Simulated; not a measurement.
**Two states of Mn$_{3}$PdN**

```
CELL_PARAMETERS angstrom
4.05229 0.02833 -0.02055
0.02833 4.07017 -0.02307
-0.02055 -0.02307 4.01854
ATOMIC_POSITIONS crystal
Pd 0.03820 0.03951 0.99883
Mn 0.01767 0.51167 0.48533
Mn 0.51099 0.96395 0.50328
Mn 0.48663 0.45817 0.97661
N 0.52593 0.51671 0.53692
```

Method: PBE, with U_eff = 6.09 eV on Mn d, V = 0.73 eV between Mn d and N p within 2.154 Å (all-electron-ortho-atomic projectors); PAW, plane waves to 420 eV, 5×5×5 (shifted by 0, 0.5, 0.5 steps) mesh, fermi-dirac occupations (width 0.1 eV), atoms fixed.

State A: Mn2 down, Mn3 up, Mn4 down (collinear spin). State B: Mn2 down, Mn3 up, Mn4 up (collinear spin).

Q: Which state is lower, and how do they differ?

A: State B is lower by 9.3 meV an atom at zero smearing; in free energy at this smearing B lies -7.8 meV an atom from A. So small a gap isn't resolved on this mesh where a state is a metal.

```
state  free energy (meV/atom)  largest moment in a small sphere (μB)  net moment (μB/cell)  gap on mesh (eV)  pressure (GPa)  largest force (eV/Å)
    A                     7.8                                   3.78                  4.42             metal            24.9                  4.52
    B                     0.0                                   3.75                  4.28             metal            24.8                  4.43
```

Origin: a strained cell with displaced atoms, so it need not be a known compound. Caveats: another magnetic order, which this cell may not hold, can open a gap; the k mesh is coarse if the cell is a metal; atoms or cell far from equilibrium.

Run times: of two timed runs behind this (inputs of 5 atoms), the shorter needed 1.8 min of wall time and the longer 2.1 min, on one thread (processor not recorded). The program was a development build.
